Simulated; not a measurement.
**CdWO4: a short molecular-dynamics run**

Aim: set CdWO4 (a slab, 12 atoms, not relaxed) in motion for 40 steps of 1 fs at constant energy, with velocities drawn for 900 K, and see how temperature, energy and positions respond.

All numbers below are computed with an electronic-structure code (DFT PBE, plane waves, PAW, scalar-relativistic, no spin polarisation).

**1. The starting structure**

The cell holds 12 atoms (Cd2O8W2): a = 5.039 Å, b = 7.980 Å, c = 11.002 Å, α = 90.00°, β = 90.00°, γ = 91.90°.

Coordinates:

```
CELL_PARAMETERS angstrom
5.03857 0.00000 0.00000
-0.26469 7.97511 0.00000
0.00000 0.00000 11.00250
ATOMIC_POSITIONS crystal
W 0.00964 0.18595 0.32299
W 0.00326 0.18874 0.00876
Cd 0.50284 0.90877 0.18070
Cd 0.50700 0.46662 0.13937
O 0.19403 0.43965 0.29327
O 0.81746 0.26411 0.14510
O 0.80861 0.94091 0.02913
O 0.18643 0.11021 0.18150
O 0.24416 0.72655 0.07009
O 0.77143 0.02576 0.32828
O 0.75889 0.64709 0.25420
O 0.26140 0.77322 0.35980
```

**2. The run**

input.yaml reads:

```yaml
crystal:
  lattice:
    - [5.038572, 0.0, 0.0]
    - [-0.264687, 7.975112, 0.0]
    - [0.0, 0.0, 11.0025]
  atoms:
    - { symbol: W, position: [0.009638, 0.185954, 0.32299] }
    - { symbol: W, position: [0.003259, 0.18874, 0.008757] }
    - { symbol: Cd, position: [0.502843, 0.908767, 0.180696] }
    - { symbol: Cd, position: [0.507004, 0.466616, 0.139366] }
    - { symbol: O, position: [0.194028, 0.439651, 0.293271] }
    - { symbol: O, position: [0.817459, 0.26411, 0.145099] }
    - { symbol: O, position: [0.808605, 0.940914, 0.029128] }
    - { symbol: O, position: [0.186426, 0.110209, 0.1815] }
    - { symbol: O, position: [0.244155, 0.726547, 0.070093] }
    - { symbol: O, position: [0.771435, 0.025755, 0.328285] }
    - { symbol: O, position: [0.75889, 0.647087, 0.254202] }
    - { symbol: O, position: [0.261401, 0.773223, 0.359796] }
kpoints:
  mp_grid: { grid: [3, 2, 2] }
magnetization:
  spin_polarized: false
scf:
  occupations: { method: gaussian, width: 0.1 }
hamiltonian:
  pseudopotentials: { kind: paw }
  xc: pbe
basis:
  ecutwfc: 420
md:
  timestep: 1.0
  n_steps: 40
  ensemble: nve
  temperature: 900.0
  initial_velocities: maxwell_boltzmann
  seed: 551330
```

Started as:

```
> dft run input.yaml --threads 2 --pin off --max-ram 2560MiB --backend cpu --events-out ev --progress --plain --runs-dir out
```

Output:

```text
Warning: md: disabling space-group detection — thermal motion breaks the input geometry's symmetry, so no spatial operation reduces the k-mesh or symmetrises the density; time reversal is kept, so that k and −k are solved as one point where they differ and the mesh holds both, and exact exchange and, on two spinor components, a DFT+U term hold to it where the run has them: on two components no moment then forms, and a state that bears one, which a typed moment (crystal.atoms[].spin; refused beside efield: under a hybrid functional) reaches, can lie lower, under hf by electronvolts; crystal.symmetry.detect: false (a key that needs symmetry detection or time reversal refuses this as the deck is read) with time_reversal: false beside it drops time reversal too
Warning: RAYON_NUM_THREADS=2 ignored (pool sized by the plan → 2); use --threads N
Engine: dft, x86_64-unknown-linux-gnu
Pseudopotentials: kind: paw
Pseudopotential: W, paw, valence charge 14, recommended cutoff 420 eV (normal), W.paw
Pseudopotential: Cd, paw, valence charge 20, recommended cutoff 420 eV (normal), Cd.paw
Pseudopotential: O, paw, valence charge 6, recommended cutoff 420 eV (normal), O.paw
Functional definition: PBE
  parameter kappa = 0.804
  parameter beta = 0.06672455060314922
  exchange = pbe_x(kappa = kappa, mu = beta*pi^2/3)
  correlation = pbe_c(beta = beta)
Crystal: 12 atoms, lattice volume = 442.115 Å³
Basis set: ecut = 420 eV, 8659 PW (Γ), exchange–correlation on 72×108×150 points (8 copies of the dense FFT grid, shifted against one another)
Bands: 70, of which v1, the nominal top of the filled ones, is band 58 counted from 1 (57 counted from 0)
Symmetry: 1 space group operations
k-points: 8 of 12 (time reversal used)
Non-local potential: W, projectors of the file, l = 0: 3, l = 1: 2, l = 2: 2, l = 3: 1
Non-local potential: Cd, projectors of the file, l = 0: 3, l = 1: 2, l = 2: 2, l = 3: 1
Non-local potential: O, projectors of the file, l = 0: 2, l = 1: 2, l = 2: 1
PAW form: soft (Blöchl's): semilocal exchange-correlation on the pseudo side does not see the compensation charge
PAW one-centre angular grid: W, 590 points (default); XC on 64 Gauss nodes
PAW one-centre angular grid: Cd, 590 points (default); XC on 64 Gauss nodes
PAW one-centre angular grid: O, 110 points (default); XC on 64 Gauss nodes
Initial density: superposition of atomic densities (neutral atoms: chi_scale 0, normalization atom), corrected by the library's trained network
Initial wavefunctions: pseudopotential atomic-orbital guess
Functional: x = pbe(κ = 0.804, μ = 0.2195149727645171), c = pbe(β = 0.06672455060314922)
SCF iter   1: F=—  HF=-41793.046509 eV  |F-HF|=—  |Δ(HF+E_count)|=         —  Δρ=4.04e-2  dr2=2.19e1  ethr=1.77e-3  ⟨swp⟩=6.0  Hψ=2135  notcnv=0
preconditioner: auto → LDOS  [metal: Δε(μ)=0.048 eV  Ē_g=7.724 eV  σ=0.100 eV  W_gap=0.26  n_scr=76 (ndim 8)  ℏωp=16.2 eV  f_vac=0.493  D(μ)=18.74/eV (n_scr^D=166)  β→1.0]
SCF iter   2: F=—  HF=-41793.116127 eV  |F-HF|=—  |Δ(HF+E_count)|=   6.96e-2  Δρ=5.69e-2  dr2=3.92e1  ethr=1.77e-3  ⟨swp⟩=2.4  Hψ=878  notcnv=0  defer=37
SCF iter   3: F=—  HF=-41792.525127 eV  |F-HF|=—  |Δ(HF+E_count)|=   5.91e-1  Δρ=2.55e-2  dr2=6.06e0  ethr=1.77e-3  ⟨swp⟩=2.0  Hψ=557  notcnv=0  defer=37
SCF iter   4: F=—  HF=-41792.461888 eV  |F-HF|=—  |Δ(HF+E_count)|=   6.32e-2  Δρ=1.74e-2  dr2=2.29e0  ethr=1.77e-3  ⟨swp⟩=2.0  Hψ=598  notcnv=0  defer=31
SCF iter   5: F=—  HF=-41792.432276 eV  |F-HF|=—  |Δ(HF+E_count)|=   2.96e-2  Δρ=6.90e-3  dr2=3.32e-1  ethr=1.77e-3  ⟨swp⟩=1.1  Hψ=625  notcnv=0  defer=28
SCF iter   6: F=—  HF=-41792.446241 eV  |F-HF|=—  |Δ(HF+E_count)|=   1.40e-2  Δρ=5.74e-3  dr2=2.13e-1  ethr=2.87e-4  ⟨swp⟩=1.0  Hψ=532  notcnv=0  defer=28
SCF iter   7: F=—  HF=-41792.451484 eV  |F-HF|=—  |Δ(HF+E_count)|=   5.24e-3  Δρ=2.51e-3  dr2=4.50e-2  ethr=1.83e-4  ⟨swp⟩=1.0  Hψ=532  notcnv=0  defer=28
SCF iter   8: F=—  HF=-41792.454639 eV  |F-HF|=—  |Δ(HF+E_count)|=   3.15e-3  Δρ=1.11e-3  dr2=6.22e-3  ethr=3.88e-5  ⟨swp⟩=1.0  Hψ=532  notcnv=0  defer=28
SCF iter   9: F=—  HF=-41792.455090 eV  |F-HF|=—  |Δ(HF+E_count)|=   4.51e-4  Δρ=4.70e-4  dr2=1.95e-3  ethr=5.36e-6  ⟨swp⟩=1.0  Hψ=532  notcnv=0  defer=28
SCF iter  10: F=—  HF=-41792.455184 eV  |F-HF|=—  |Δ(HF+E_count)|=   9.41e-5  Δρ=2.05e-4  dr2=2.88e-4  ethr=1.68e-6  ⟨swp⟩=1.0  Hψ=532  notcnv=0  defer=28
SCF iter  11: F=—  HF=-41792.455224 eV  |F-HF|=—  |Δ(HF+E_count)|=   4.08e-5  Δρ=1.24e-4  dr2=8.22e-5  ethr=2.48e-7  ⟨swp⟩=1.0  Hψ=532  notcnv=0  defer=28
SCF iter  12: F=—  HF=-41792.455198 eV  |F-HF|=—  |Δ(HF+E_count)|=   2.61e-5  Δρ=6.63e-5  dr2=2.72e-5  ethr=7.08e-8  ⟨swp⟩=1.0  Hψ=532  notcnv=0  defer=28
SCF iter  13: F=—  HF=-41792.455206 eV  |F-HF|=—  |Δ(HF+E_count)|=   7.70e-6  Δρ=3.76e-5  dr2=8.65e-6  ethr=2.35e-8  ⟨swp⟩=1.0  Hψ=532  notcnv=0  defer=28
SCF iter  14: F=—  HF=-41792.455254 eV  |F-HF|=—  |Δ(HF+E_count)|=   4.84e-5  Δρ=2.26e-5  dr2=2.75e-6  ethr=7.46e-9  ⟨swp⟩=1.2  Hψ=538  notcnv=0  defer=28
SCF iter  15: F=—  HF=-41792.455254 eV  |F-HF|=—  |Δ(HF+E_count)|=   1.32e-8  Δρ=6.83e-6  dr2=2.49e-7  ethr=2.37e-9  ⟨swp⟩=1.2  Hψ=534  notcnv=0  defer=28
SCF iter  16: F=—  HF=-41792.455255 eV  |F-HF|=—  |Δ(HF+E_count)|=   5.61e-8  Δρ=3.86e-6  dr2=6.82e-8  ethr=2.15e-10  ⟨swp⟩=1.8  Hψ=566  notcnv=0  defer=28
SCF iter  17: F=—  HF=-41792.455255 eV  |F-HF|=—  |Δ(HF+E_count)|=   2.13e-8  Δρ=3.89e-6  dr2=8.47e-8  ethr=5.88e-11  ⟨swp⟩=2.0  Hψ=600  notcnv=0  defer=28
SCF iter  18: F=-41792.455255 eV  HF=-41792.455255 eV  |F-HF|=3.49e-9  |Δ(HF+E_count)|=  4.37e-10  Δρ=1.07e-6  dr2=4.72e-9  ethr=1.03e-11  ⟨swp⟩=3.0  Hψ=1642  notcnv=0
SCF 1 converged in 18 iterations: F = -41792.455255 eV  dr2 = 4.72e-9
md step     0: t =     0.00 fs  T =   900.0 K  F+E_penalty+E_count = -41792.45525453 eV  E_kin = 1.279674 eV  conserved = -41791.17558054 eV  (18 SCF iters)
Initial density: handed on by an earlier stage of this run
Initial wavefunctions: those handed on with the density
iter 1 solved again at ethr=9.91e-6 eV; its pass at ethr=3.10e-3 eV (dr2=1.15e-2 eV) is discarded
SCF iter   1: F=—  HF=-41792.478704 eV  |F-HF|=—  |Δ(HF+E_count)|=         —  Δρ=1.91e-3  dr2=2.15e-2  ethr=9.91e-6  ⟨swp⟩=2.1  Hψ=2478  notcnv=0
eigensolver tolerance schedule calibrated: the retry pair's looser diagonalisation under-reported the residual by θ = 0.46 (0.19/decade); ethr = c·dr2/N_el runs at the constant in force after the calibration composes with the one it found (an armed cap, an earlier calibration), c = 2.9e-2
preconditioner: auto → LDOS  [metal: Δε(μ)=0.031 eV  Ē_g=7.664 eV  σ=0.100 eV  W_gap=0.17  n_scr=76 (ndim 8)  ℏωp=16.2 eV  f_vac=0.495  D(μ)=30.73/eV (n_scr^D=344)  β→1.0]
SCF iter   2: F=—  HF=-41792.477698 eV  |F-HF|=—  |Δ(HF+E_count)|=   1.01e-3  Δρ=1.73e-3  dr2=5.13e-3  ethr=5.34e-6  ⟨swp⟩=2.0  Hψ=810  notcnv=0
SCF iter   3: F=—  HF=-41792.477429 eV  |F-HF|=—  |Δ(HF+E_count)|=   2.69e-4  Δρ=7.03e-4  dr2=1.47e-3  ethr=1.27e-6  ⟨swp⟩=2.0  Hψ=934  notcnv=0
SCF iter   4: F=—  HF=-41792.477496 eV  |F-HF|=—  |Δ(HF+E_count)|=   6.67e-5  Δρ=3.00e-4  dr2=6.03e-4  ethr=3.65e-7  ⟨swp⟩=1.0  Hψ=560  notcnv=0
SCF iter   5: F=—  HF=-41792.477487 eV  |F-HF|=—  |Δ(HF+E_count)|=   9.51e-6  Δρ=2.20e-4  dr2=1.73e-4  ethr=1.50e-7  ⟨swp⟩=1.0  Hψ=560  notcnv=0
SCF iter   6: F=—  HF=-41792.477502 eV  |F-HF|=—  |Δ(HF+E_count)|=   1.55e-5  Δρ=1.08e-4  dr2=5.88e-5  ethr=4.29e-8  ⟨swp⟩=1.5  Hψ=564  notcnv=0
SCF iter   7: F=—  HF=-41792.477484 eV  |F-HF|=—  |Δ(HF+E_count)|=   1.79e-5  Δρ=4.66e-5  dr2=1.09e-5  ethr=1.46e-8  ⟨swp⟩=1.9  Hψ=584  notcnv=0
SCF iter   8: F=—  HF=-41792.477531 eV  |F-HF|=—  |Δ(HF+E_count)|=   4.63e-5  Δρ=2.92e-5  dr2=5.18e-6  ethr=2.70e-9  ⟨swp⟩=2.0  Hψ=646  notcnv=0
SCF iter   9: F=—  HF=-41792.477531 eV  |F-HF|=—  |Δ(HF+E_count)|=   5.15e-7  Δρ=1.59e-5  dr2=1.62e-6  ethr=1.29e-9  ⟨swp⟩=2.0  Hψ=613  notcnv=0
SCF iter  10: F=—  HF=-41792.477531 eV  |F-HF|=—  |Δ(HF+E_count)|=   9.58e-8  Δρ=1.12e-5  dr2=6.30e-7  ethr=4.01e-10  ⟨swp⟩=2.0  Hψ=592  notcnv=0
SCF iter  11: F=—  HF=-41792.477531 eV  |F-HF|=—  |Δ(HF+E_count)|=   7.31e-9  Δρ=4.63e-6  dr2=1.59e-7  ethr=1.57e-10  ⟨swp⟩=2.0  Hψ=609  notcnv=0
SCF iter  12: F=—  HF=-41792.477531 eV  |F-HF|=—  |Δ(HF+E_count)|=  4.80e-10  Δρ=2.38e-6  dr2=4.40e-8  ethr=3.96e-11  ⟨swp⟩=2.0  Hψ=600  notcnv=0
SCF iter  13: F=-41792.477531 eV  HF=-41792.477531 eV  |F-HF|=1.07e-8  |Δ(HF+E_count)|=   1.16e-9  Δρ=1.32e-6  dr2=1.19e-8  ethr=2.98e-12  ⟨swp⟩=2.6  Hψ=1486  notcnv=0
SCF 2 converged in 13 iterations: F = -41792.477531 eV  dr2 = 1.19e-8
md step     1: t =     1.00 fs  T =   915.7 K  F+E_penalty+E_count = -41792.47753113 eV  E_kin = 1.301971 eV  conserved = -41791.17555981 eV  (13 SCF iters)
iter 1 solved again at ethr=9.43e-6 eV; its pass at ethr=3.10e-3 eV (dr2=1.09e-2 eV) is discarded
```

**3. More of the same log**

The log, continued:

```text
SCF iter   1: F=—  HF=-41792.546219 eV  |F-HF|=—  |Δ(HF+E_count)|=         —  Δρ=1.99e-3  dr2=2.82e-2  ethr=9.43e-6  ⟨swp⟩=2.2  Hψ=2573  notcnv=0
eigensolver tolerance schedule calibrated: the retry pair's looser diagonalisation under-reported the residual by θ = 0.61 (0.24/decade); ethr = c·dr2/N_el runs at the constant in force after the calibration composes with the one it found (an armed cap, an earlier calibration), c = 1.7e-2
preconditioner: auto → LDOS  [metal: Δε(μ)=0.033 eV  Ē_g=7.677 eV  σ=0.100 eV  W_gap=0.18  n_scr=76 (ndim 8)  ℏωp=16.2 eV  f_vac=0.496  D(μ)=30.55/eV (n_scr^D=332)  β→1.0]
SCF iter   2: F=—  HF=-41792.545071 eV  |F-HF|=—  |Δ(HF+E_count)|=   1.15e-3  Δρ=1.61e-3  dr2=4.71e-3  ethr=4.11e-6  ⟨swp⟩=2.0  Hψ=896  notcnv=0
SCF iter   3: F=—  HF=-41792.544940 eV  |F-HF|=—  |Δ(HF+E_count)|=   1.32e-4  Δρ=8.36e-4  dr2=1.87e-3  ethr=6.88e-7  ⟨swp⟩=2.0  Hψ=1017  notcnv=0
SCF iter   4: F=—  HF=-41792.544951 eV  |F-HF|=—  |Δ(HF+E_count)|=   1.11e-5  Δρ=3.09e-4  dr2=6.06e-4  ethr=2.73e-7  ⟨swp⟩=2.0  Hψ=569  notcnv=0
SCF iter   5: F=—  HF=-41792.544992 eV  |F-HF|=—  |Δ(HF+E_count)|=   4.14e-5  Δρ=1.93e-4  dr2=1.49e-4  ethr=8.84e-8  ⟨swp⟩=1.5  Hψ=565  notcnv=0
SCF iter   6: F=—  HF=-41792.544985 eV  |F-HF|=—  |Δ(HF+E_count)|=   7.09e-6  Δρ=1.05e-4  dr2=4.57e-5  ethr=2.18e-8  ⟨swp⟩=2.1  Hψ=845  notcnv=0
SCF iter   7: F=—  HF=-41792.545019 eV  |F-HF|=—  |Δ(HF+E_count)|=   3.34e-5  Δρ=4.42e-5  dr2=9.39e-6  ethr=6.68e-9  ⟨swp⟩=2.0  Hψ=750  notcnv=0
SCF iter   8: F=—  HF=-41792.545019 eV  |F-HF|=—  |Δ(HF+E_count)|=   3.68e-7  Δρ=2.14e-5  dr2=2.66e-6  ethr=1.37e-9  ⟨swp⟩=2.0  Hψ=660  notcnv=0
SCF iter   9: F=—  HF=-41792.545019 eV  |F-HF|=—  |Δ(HF+E_count)|=   5.17e-7  Δρ=1.11e-5  dr2=8.22e-7  ethr=3.89e-10  ⟨swp⟩=2.0  Hψ=680  notcnv=0
SCF iter  10: F=—  HF=-41792.545019 eV  |F-HF|=—  |Δ(HF+E_count)|=   5.49e-8  Δρ=7.29e-6  dr2=1.81e-7  ethr=1.20e-10  ⟨swp⟩=2.0  Hψ=679  notcnv=0
SCF iter  11: F=—  HF=-41792.545019 eV  |F-HF|=—  |Δ(HF+E_count)|=   7.20e-9  Δρ=5.00e-6  dr2=1.81e-7  ethr=2.64e-11  ⟨swp⟩=2.0  Hψ=846  notcnv=0
SCF iter  12: F=—  HF=-41792.545019 eV  |F-HF|=—  |Δ(HF+E_count)|=   3.52e-9  Δρ=1.94e-6  dr2=2.85e-8  ethr=2.64e-11  ⟨swp⟩=1.9  Hψ=580  notcnv=0
SCF iter  13: F=—  HF=-41792.545019 eV  |F-HF|=—  |Δ(HF+E_count)|=   1.06e-9  Δρ=1.48e-6  dr2=1.36e-8  ethr=1.75e-12  ⟨swp⟩=3.5  Hψ=1348  notcnv=0
SCF iter  14: F=-41792.545019 eV  HF=-41792.545019 eV  |F-HF|=1.55e-9  |Δ(HF+E_count)|=  2.18e-11  Δρ=5.23e-7  dr2=1.74e-9  ethr=1.75e-12  ⟨swp⟩=3.0  Hψ=1169  notcnv=0
SCF 3 converged in 14 iterations: F = -41792.545019 eV  dr2 = 1.74e-9
md step     2: t =     2.00 fs  T =   963.2 K  F+E_penalty+E_count = -41792.54501945 eV  E_kin = 1.369507 eV  conserved = -41791.17551232 eV  (14 SCF iters)
[... 1 line left out ...]
md step     3: t =     3.00 fs  T =  1043.0 K  F+E_penalty+E_count = -41792.65847932 eV  E_kin = 1.483037 eV  conserved = -41791.17544209 eV  (13 SCF iters)
md step     4: t =     4.00 fs  T =  1156.0 K  F+E_penalty+E_count = -41792.81904070 eV  E_kin = 1.643684 eV  conserved = -41791.17535673 eV  (13 SCF iters)
md step     5: t =     5.00 fs  T =  1303.1 K  F+E_penalty+E_count = -41793.02809057 eV  E_kin = 1.852823 eV  conserved = -41791.17526805 eV  (7 SCF iters)
md step     6: t =     6.00 fs  T =  1485.3 K  F+E_penalty+E_count = -41793.28710118 eV  E_kin = 2.111908 eV  conserved = -41791.17519368 eV  (5 SCF iters)
md step     7: t =     7.00 fs  T =  1703.6 K  F+E_penalty+E_count = -41793.59737790 eV  E_kin = 2.422218 eV  conserved = -41791.17515977 eV  (5 SCF iters)
md step     8: t =     8.00 fs  T =  1958.3 K  F+E_penalty+E_count = -41793.95968400 eV  E_kin = 2.784477 eV  conserved = -41791.17520686 eV  (4 SCF iters)
md step     9: t =     9.00 fs  T =  2249.4 K  F+E_penalty+E_count = -41794.37366479 eV  E_kin = 3.198265 eV  conserved = -41791.17539944 eV  (6 SCF iters)
md step    10: t =    10.00 fs  T =  2574.9 K  F+E_penalty+E_count = -41794.83695082 eV  E_kin = 3.661113 eV  conserved = -41791.17583757 eV  (14 SCF iters)
md step    11: t =    11.00 fs  T =  2930.7 K  F+E_penalty+E_count = -41795.34377910 eV  E_kin = 4.167108 eV  conserved = -41791.17667084 eV  (6 SCF iters)
md step    12: t =    12.00 fs  T =  3308.9 K  F+E_penalty+E_count = -41795.88296136 eV  E_kin = 4.704853 eV  conserved = -41791.17810841 eV  (7 SCF iters)
md step    13: t =    13.00 fs  T =  3695.6 K  F+E_penalty+E_count = -41796.43510580 eV  E_kin = 5.254694 eV  conserved = -41791.18041205 eV  (5 SCF iters)
md step    14: t =    14.00 fs  T =  4068.9 K  F+E_penalty+E_count = -41796.96927970 eV  E_kin = 5.785441 eV  conserved = -41791.18383860 eV  (6 SCF iters)
md step    15: t =    15.00 fs  T =  4396.7 K  F+E_penalty+E_count = -41797.44004406 eV  E_kin = 6.251556 eV  conserved = -41791.18848830 eV  (7 SCF iters)
md step    16: t =    16.00 fs  T =  4637.0 K  F+E_penalty+E_count = -41797.78720339 eV  E_kin = 6.593182 eV  conserved = -41791.19402130 eV  (8 SCF iters)
md step    17: t =    17.00 fs  T =  4742.4 K  F+E_penalty+E_count = -41797.94236939 eV  E_kin = 6.743072 eV  conserved = -41791.19929787 eV  (9 SCF iters)
md step    18: t =    18.00 fs  T =  4673.6 K  F+E_penalty+E_count = -41797.84731636 eV  E_kin = 6.645176 eV  conserved = -41791.20214041 eV  (8 SCF iters)
md step    19: t =    19.00 fs  T =  4421.7 K  F+E_penalty+E_count = -41797.48673434 eV  E_kin = 6.287029 eV  conserved = -41791.19970485 eV  (8 SCF iters)
md step    20: t =    20.00 fs  T =  4035.2 K  F+E_penalty+E_count = -41796.92778620 eV  E_kin = 5.737467 eV  conserved = -41791.19031944 eV  (15 SCF iters)
md step    21: t =    21.00 fs  T =  3630.0 K  F+E_penalty+E_count = -41796.33798194 eV  E_kin = 5.161385 eV  conserved = -41791.17659722 eV  (8 SCF iters)
md step    22: t =    22.00 fs  T =  3357.3 K  F+E_penalty+E_count = -41795.93969577 eV  E_kin = 4.773654 eV  conserved = -41791.16604183 eV  (8 SCF iters)
md step    23: t =    23.00 fs  T =  3329.9 K  F+E_penalty+E_count = -41795.89984322 eV  E_kin = 4.734699 eV  conserved = -41791.16514459 eV  (10 SCF iters)
md step    24: t =    24.00 fs  T =  3562.5 K  F+E_penalty+E_count = -41796.23813752 eV  E_kin = 5.065427 eV  conserved = -41791.17271079 eV  (10 SCF iters)
md step    25: t =    25.00 fs  T =  3980.2 K  F+E_penalty+E_count = -41796.84155626 eV  E_kin = 5.659307 eV  conserved = -41791.18224922 eV  (10 SCF iters)
md step    26: t =    26.00 fs  T =  4476.9 K  F+E_penalty+E_count = -41797.55485552 eV  E_kin = 6.365550 eV  conserved = -41791.18930554 eV  (7 SCF iters)
md step    27: t =    27.00 fs  T =  4962.7 K  F+E_penalty+E_count = -41798.24972973 eV  E_kin = 7.056257 eV  conserved = -41791.19347245 eV  (8 SCF iters)
md step    28: t =    28.00 fs  T =  5375.6 K  F+E_penalty+E_count = -41798.83894997 eV  E_kin = 7.643282 eV  conserved = -41791.19566748 eV  (8 SCF iters)
md step    29: t =    29.00 fs  T =  5676.5 K  F+E_penalty+E_count = -41799.26747924 eV  E_kin = 8.071192 eV  conserved = -41791.19628683 eV  (7 SCF iters)
md step    30: t =    30.00 fs  T =  5845.8 K  F+E_penalty+E_count = -41799.50733020 eV  E_kin = 8.311948 eV  conserved = -41791.19538217 eV  (16 SCF iters)
md step    31: t =    31.00 fs  T =  5882.0 K  F+E_penalty+E_count = -41799.55651995 eV  E_kin = 8.363324 eV  conserved = -41791.19319549 eV  (7 SCF iters)
md step    32: t =    32.00 fs  T =  5798.9 K  F+E_penalty+E_count = -41799.43541606 eV  E_kin = 8.245190 eV  conserved = -41791.19022645 eV  (8 SCF iters)
md step    33: t =    33.00 fs  T =  5621.0 K  F+E_penalty+E_count = -41799.17924151 eV  E_kin = 7.992212 eV  conserved = -41791.18702999 eV  (7 SCF iters)
md step    34: t =    34.00 fs  T =  5377.1 K  F+E_penalty+E_count = -41798.82947637 eV  E_kin = 7.645437 eV  conserved = -41791.18403915 eV  (7 SCF iters)
md step    35: t =    35.00 fs  T =  5095.7 K  F+E_penalty+E_count = -41798.42688295 eV  E_kin = 7.245386 eV  conserved = -41791.18149670 eV  (7 SCF iters)
md step    36: t =    36.00 fs  T =  4802.0 K  F+E_penalty+E_count = -41798.00732218 eV  E_kin = 6.827842 eV  conserved = -41791.17947975 eV  (6 SCF iters)
md step    37: t =    37.00 fs  T =  4516.7 K  F+E_penalty+E_count = -41797.60008955 eV  E_kin = 6.422122 eV  conserved = -41791.17796759 eV  (7 SCF iters)
md step    38: t =    38.00 fs  T =  4255.7 K  F+E_penalty+E_count = -41797.22783666 eV  E_kin = 6.050944 eV  conserved = -41791.17689307 eV  (7 SCF iters)
md step    39: t =    39.00 fs  T =  4030.7 K  F+E_penalty+E_count = -41796.90729899 eV  E_kin = 5.731143 eV  conserved = -41791.17615622 eV  (7 SCF iters)
[... 15 lines left out ...]
md step    40: t =    40.00 fs  T =  3850.4 K  F+E_penalty+E_count = -41796.65042118 eV  E_kin = 5.474750 eV  conserved = -41791.17567098 eV  (12 SCF iters)
SCF converged after 12 iterations
Free energy (F): -41796.650421 eV
Harris-Foulkes:  -41796.650421 eV  (|F-HF|=3.75e-9)
Internal energy: -41796.564612 eV  (E = F + TS)
E sigma→0 (E₀):  -41796.607517 eV
Entropy (-TS):   -0.085809 eV (-7.151 meV/atom)
Fermi energy:    -0.354205 eV
--- Per-component energies (eV) ---
  E_band       = -2565.221754
  E_kinetic    = 3258.630035
  E_local      = -34685.839257  (includes V_loc(G=0)·N_el)
  E_nonlocal   = 458.041474
  E_hartree    = 15825.179260
  E_xc         = -1454.213369
  E_vxc        = -1641.908179  (∫ρ·V_xc dr)
  E_paw        = -26547.372459  (= ΣΔE_a)
  E_vpaw       = -1604.516404  (= ΣTr[D̂ρ^β])
  E_aug_tail   = 0.018473  (compensation charges beyond the density's cutoff)
  E_ewald      = 1348.991231
  E_smearing   = -0.085809  (= −TS)
  E_closure    = 0.000000  (closes the sum)
  Σ components = -41796.650421   (vs F -41796.650421, Δ=0.00e0)
--- Forces (eV/Å), atoms counted from 1 ---
  atom   1  W     -2.83889503     4.69248638     2.88455866
  atom   2  W     -2.06625857    -6.87704383     0.86322452
  atom   3  Cd     1.93036249     0.72322088    -2.12803617
  atom   4  Cd     1.45960084    -3.52701907     1.51855452
  atom   5  O     -1.26600104    -6.82470627    -1.76051786
  atom   6  O      0.14965708    -0.41898496    -0.27371881
  atom   7  O      1.68931611     6.53130635     1.32435722
  atom   8  O      1.30110215    -0.27251904    -1.03275434
  atom   9  O     -2.74241095     3.77300740    -2.49656273
  atom  10  O      3.62370746     1.83456876    -1.41690643
  atom  11  O      1.34239557     0.22497264     0.58085323
  atom  12  O     -2.58256267     0.14066652     1.93697286
  max |Σ_I F_I| component: 4.42e-5 eV/Å
--- MD trajectory: 40 steps, t = 0.0 → 40.0 fs ---
  final state: T = 3850.4 K   F+E_penalty+E_count = -41796.65042118 eV   E_kin = 5.474750 eV
  conserved energy: peak-to-peak 3.700e-2 eV (3.083e-3 eV/atom) over 40.0 fs
```

It took 2.8 min on 2 threads of an x86-64 CPU, shared host; peak memory 0.96 GiB.

(Part 1 of 2 ends here.)
